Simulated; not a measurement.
Method: DFT PBE, scalar-relativistic, plane waves, PAW. All cells share a 420 eV cutoff and Γ-centred k meshes spaced about 0.3 Å⁻¹ or finer (0.25 for metals, 2π included). No spin polarisation in the final relaxations.

Temperature and zero-point effects are left out. All come from trial cells, and lower structures may exist.

Question: Order these relaxed structures of Be₂ZnTe₄S by energy, lowest first, with the energy over the lowest of them.
A.

```
CELL_PARAMETERS angstrom
3.76703 0.00000 0.00000
0.00000 3.91951 0.00000
0.00000 0.00000 13.69313
ATOMIC_POSITIONS crystal
Be 0.50000 0.50000 0.18566
Be 0.00000 0.00000 0.40008
Zn 0.00000 0.00000 0.00604
Te 0.50000 0.00000 0.29272
Te 0.00000 0.50000 0.50446
Te 0.50000 0.00000 0.86923
Te 0.50000 0.50000 0.68258
S 0.00000 0.50000 0.10623
```

B.

```
CELL_PARAMETERS angstrom
-2.99411 2.99411 5.98048
2.99411 -2.99411 5.98048
2.99411 2.99411 -5.98048
ATOMIC_POSITIONS crystal
Be 0.25000 0.75000 0.50000
Be 0.00000 0.00000 0.00000
Zn 0.75000 0.25000 0.50000
Te 0.93710 0.35498 0.02795
Te 0.64502 0.67297 0.58212
Te 0.09085 0.06290 0.41788
Te 0.32703 0.90915 0.97205
S 0.50000 0.50000 0.00000
```

Answer: A (0 meV/atom), B (185 meV/atom). Forms: A Pmm2; B I-4. Counting S or Te atoms around Be and Zn (for each partner element, those within 1.25 times its shortest distance or 1.15 times the sum of covalent radii, where it is the nearest in units of that sum or under 1.3): A has Be 4, Zn 4; B has Be 4, Zn 4.

These runs have no spin–orbit coupling, which can matter for Te. Cells relaxed within their symmetry can be saddle points. Some structure types and database cells were kept out of the candidates from the start, so a known form may be missing.

Time and hardware: 4 of the runs behind this (PBE cell relaxation; inputs of 8 atoms) needed 2.7 to 16 min of wall time each, on one thread of Intel Xeon at 2.5 GHz (Skylake/Cascade Lake). Launch command: `dft run input.yaml --threads 1 --pin off --max-ram 2560MiB --backend cpu --events-out ev --progress --plain --runs-dir out`. The hosts were shared, and the program was a development build.
